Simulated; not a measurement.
# Structures of RbRe$_{2}$: which is lowest?

Plane-wave DFT with scalar-relativistic PAW potentials, cutoff 420 eV, Γ-centred meshes chosen by cell and gap, Gaussian smearing with energies taken to zero width. Every cell was relaxed (cell and atoms) in a run of its own, within the symmetry of its start. Functional: PBE.

Relaxed structures (starts from databases or built by putting these elements on another compound's sites):
A. P6/mmm, 3 atoms in the computed cell, a = 4.108 Å, c = 6.271 Å; sites (symmetry × multiplicity) Rb 6/mmm × 1, Re -6m2 × 2; start: built
B. P6_3/mmc, 6 atoms in the computed cell, a = 3.670 Å, c = 15.220 Å; sites (symmetry × multiplicity) Rb -6m2 × 2, Re 3m. × 4; start: built

Rank them by energy. Could pressure change the order?

| structure | group | E − E(lowest) (meV/atom) | V (Å³/atom) | gap on mesh (eV) |
| --- | --- | --- | --- | --- |
| B | P6_3/mmc | 0.0 | 29.59 | 0.00 |
| A | P6/mmm | 199 | 30.55 | 0.00 |

B is lowest, 199 meV/atom under A. The lowest is also the densest of these, so pressure wouldn't bring one of the others in at first order. Other structures may lie lower than all of these, and vibrations aren't counted.

Spin-orbit coupling is left out, which matters for the bands of heavy elements.

Cost: of two timed runs behind this (PBE cell relaxation; inputs of 3 to 6 atoms), the shorter took 40 s of wall time and the longer 89 s, on one thread of Intel Xeon at 2.6 GHz (Ice Lake). Launch command: `dft run input.yaml --threads 1 --pin off --max-ram 2560MiB --backend cpu --events-out ev --progress --plain --runs-dir out`. The hosts were shared, and the program was a development build.
